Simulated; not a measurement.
# SiTe2: a single-point run

Aim: a sound single-point run of SiTe2. The structure is shown as the input types it. The cell is built on a prototype (CdI2 type) and needn't be the phase found in nature.

Method: density functional or hybrid calculation with the settings of its input, plane waves (as first typed).

6 further runs of the same task are left out: 1 for a known fault of the program, 5 that didn't finish.

### 1 Starting point

The structure is trigonal, space group P-3m1 (No. 164). Conventional cell: a = 3.783 Å, b = 3.783 Å, c = 6.759 Å, α = 90.00°, β = 90.00°, γ = 120.00°. Around Si (site symmetry -3m) lie 6 Te at 2.71 Å. Te (site symmetry 3m) has 3 Si at 2.71 Å as nearest neighbours.

Structure file:

```
Si Te
1.0
     3.78286    0.00000    0.00000
    -1.89143    3.27605    0.00000
     0.00000    0.00000    6.75897
Si Te
1 2
Direct
  0.00000 0.00000 0.00000
  0.33333 0.66667 0.23848
  0.66667 0.33333 0.76152
```

### 2 Input and run

File input.yaml:

```yaml
crystal:
  lattice:
    - [3.7828591158, 0.0, 0.0]
    - [-1.8914295579, 3.2760520932, 0.0]
    - [0.0, 0.0, 6.7589748655]
  atoms:
    - { symbol: Si, position: [0.0, 0.0, 0.0] }
    - { symbol: Te, position: [0.3333333333, 0.6666666667, 0.2384782029] }
    - { symbol: Te, position: [0.6666666667, 0.3333333333, 0.7615217971] }
kpoints:
  mp_grid: { grid: [6, 6, 4] }
hamiltonian:
  xc: pbe
scf:
  occupations: { method: fermi_dirac, width: 0.02 }
  n_extra_bands: 4
  max_iter: 54
output:
  forces: true
  stress: true
  eigenvalues: true
basis:
  ecutwfc: 120
```

Started as:

```
$ dft run input.yaml --threads 4 --pin off --max-ram 3686MiB --backend cpu --events-out ev --progress --plain --runs-dir out
```

**Question.** How will this run end, and is anything wrong with its input?

The run converged and reported no error, with warnings (cutoff below recommended). It gives a pressure of -23 GPa, which is large.

The suspect setting: basis.ecutwfc is 120. The cutoff lies far under what these potentials need. The potentials' recommended cutoff is 420 eV.

To check: delete basis.ecutwfc (the default then holds).

Run times: of two timed runs behind this (inputs of 3 atoms), the shorter took 0.27 s of wall time and the longer 0.47 s, on 4 threads (processor not recorded). For example: PBE single point, 0.47 s. The program was a development build.
